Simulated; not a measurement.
Crystal: VAs.

```
CELL_PARAMETERS angstrom
3.06811 0.00000 0.00000
0.00000 3.06811 0.00000
0.00000 0.00000 3.06811
ATOMIC_POSITIONS crystal
V 0.00000 0.00000 0.00000
As 0.50000 0.50000 0.50000
```

The cell was built by a generator and needn't be a form met in nature.

Base run:

- Program: an electronic-structure code
- Functional: PBE
- Potentials or basis: built-in PAW
- Cutoff: 420 eV (not typed: the program's choice for these potentials)
- k mesh: 7 × 7 × 7
- Occupations: fermi-dirac, width 0.05 eV
- Spin: collinear spin, ferromagnetic start
- Starting moments: [2.0, 0.0] μB
- Fixed moment: 2 μB

Its results: pressure 8.5 GPa; site moments V +1.69; As -0.02 μB.

Q: The run is repeated on the same cell with these changes: fixed moment from 2 μB to 1.5 μB; moments at the start from [2.0, 0.0] to [1.5, 0.0]. What comes out?

A: Pressure 4.5 GPa; site moments V +1.27; As -0.01 μB.

Caveats: the total moment is fixed, so each spin has its own Fermi level; the thresholds are loose for stress.

Of two timed runs behind this (PBE single point; inputs of 2 atoms), the shorter needed 0.98 s of wall time and the longer 0.99 s, on 2 threads of Arm Neoverse V2. The hosts were shared, so the times are rough. The program was a development build.
